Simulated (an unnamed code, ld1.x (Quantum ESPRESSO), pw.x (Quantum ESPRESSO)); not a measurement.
**boron: does the PAW potential hold in the solid?**

* Element: B
* Generator: ld1.x (Quantum ESPRESSO) 7.5
* Type: PAW
* Functional: PBE
* Relativity: scalar-relativistic
* Frozen core: [He]
* Valence charge: 3
* Reference configuration: 2s2 2p1
* Partial waves: 2s (bound): rcut 1.50, rcutus 1.60 bohr; 2s channel at 0.15 Ry: rcut 1.50, rcutus 1.60 bohr; 2p (bound): rcut 2.20, rcutus 2.75 bohr; 2p channel at 0.1 Ry: rcut 2.20, rcutus 2.75 bohr; 3d channel at 0.35 Ry: rcut 2.25, rcutus 2.65 bohr; 3d channel at 1.15 Ry: rcut 2.25, rcutus 2.65 bohr
* Local potential: all-electron potential smoothed inside 2.00 bohr (lloc = -1)
* Core correction: Bessel-smoothed model core inside 1.20 bohr
* Augmentation charge: GAUSS, radius 1.65 bohr

Atomic tests: cutoffs needed: 6 Ry and 10 Ry (the cutoffs (Ry, on a coarse ladder) from which the occupation-weighted sum of valence levels, in a spherical-Bessel basis at the reference potential, stays within 10 and 1 mRy of its value at 400 Ry); ghost test: no extra level below or beside the all-electron valence levels (s, p, d, f tested) (spherical-Bessel basis up to 400 Ry, 20 bohr box); largest excitation error: -3.1 meV (all-electron minus pseudo) for 2s1 2p0, out of 7 test configurations.

Crystal test: diamond B in pw.x 7.5, no spin, 11³ k-points, Fermi–Dirac smearing 0.01 Ry, cutoffs 40/320 Ry. The reference is all-electron LAPW (unnamed code) with the same functional, mesh and smearing; V0 and B0 come from Birch–Murnaghan fits to the pressures at five volumes. Errors are pseudo minus all-electron; Δ is the rms difference of the E(V) curves that follow from these fits, minima aligned, over ±6 % about the mean V0. Mesh and smearing are coarse, so the numbers serve the comparison and aren't converged zero-temperature values; the lattice is a test structure that the element need not adopt.

```
V (Å³/atom)  P all-electron (GPa)  P pseudo (GPa)
      7.899                 10.02           22.38
      8.107                  4.78           15.92
      8.315                  0.11           10.12
      8.523                 -4.05            4.93
      8.731                 -7.77            0.28
```

All-electron: a0 = 4.053 Å (V0 = 8.32 Å³/atom), B0 = 175.9 GPa.

Pseudopotential: mean pressure error (GPa): +10.11. The pressure does not cross zero within the volumes sampled, so no fit is given. The largest radius (2.75 bohr) exceeds half the bond length (1.66 bohr), so the spheres overlap, which is one possible source of error among others. This is a poor potential for the solid.

Question: At the middle volume, how do free energy and pressure move when the wave cutoff is lowered (ecutrho held at 320 Ry)?

Answer:

```json
{"cutoff (Ry)": "18", "shift of F (meV/atom)": "+2.2", "shift of P (GPa)": "-0.02"}
{"cutoff (Ry)": "24", "shift of F (meV/atom)": "+1.2", "shift of P (GPa)": "-0.05"}
{"cutoff (Ry)": "32", "shift of F (meV/atom)": "+0.2", "shift of P (GPa)": "+0.01"}
```

The run at the middle volume (56 k-points, 8 iterations) took about 6.5 s on one core of a shared host (Neoverse-V2, 96 threads, 742 GiB, load 39).
